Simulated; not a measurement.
# As, one cell by several methods

```
As
1.0
     2.98251    0.00000    0.00000
    -1.49125    2.58293    0.00000
     0.00000    0.00000    5.00516
As
2
Cartesian
  0.0000 1.7220 1.2513
  1.4913 0.8610 3.7539
```

Atom numbers follow the list: As1, As2.

The cell was built from the hcp type and relaxed in the same program, and has space group P6_3/mmc; it needn't be a known or the stable phase.

All numbers are computed: DFT, r2SCAN, PAW with the program's default frozen-core files, scalar-relativistic; DFT, r2SCAN, all-electron LAPW, scalar-relativistic.

For PAW: a Γ-centred 15×15×8 k mesh, Fermi–Dirac smearing of 0.08 eV, cutoff 500 eV, no spin polarisation; the PAW files were made with PBE, and the program remakes their frozen cores for this functional. LAPW targets a basis error of 1 meV/atom. The runs share mesh, smearing and spin set-up. Plane-wave (PAW) pressures include the program's estimate of the Pulay term.

Stress and pressure are positive in compression.

Levels count from the Fermi level.

PAW results:

```json
{"quantity": "pressure (GPa)", "PAW": "-1.05"}
{"quantity": "stress xx (GPa)", "PAW": "-1.21"}
{"quantity": "stress zz (GPa)", "PAW": "-0.72"}
{"quantity": "highest filled level at M (eV)", "PAW": "-0.137"}
{"quantity": "lowest empty level at M (eV)", "PAW": "0.697"}
{"quantity": "highest filled level at L (eV)", "PAW": "-6.494"}
{"quantity": "lowest empty level at L (eV)", "PAW": "1.774"}
{"quantity": "highest filled level at H (eV)", "PAW": "-3.983"}
{"quantity": "lowest empty level at H (eV)", "PAW": "3.101"}
```

(1) What does all-electron LAPW give for the same quantities?

Answers

(1) 
```tsv
quantity	LAPW
pressure (GPa)	-1.07
stress xx (GPa)	-1.22
stress zz (GPa)	-0.75
highest filled level at M (eV)	-0.138
lowest empty level at M (eV)	0.696
highest filled level at L (eV)	-6.493
lowest empty level at L (eV)	1.774
highest filled level at H (eV)	-3.982
lowest empty level at H (eV)	3.101
```

Timing: of two timed runs behind this (inputs of 2 atoms), the shorter took 5.3 s of wall time and the longer 11 s, on one thread (processor not recorded). The program was a development build.
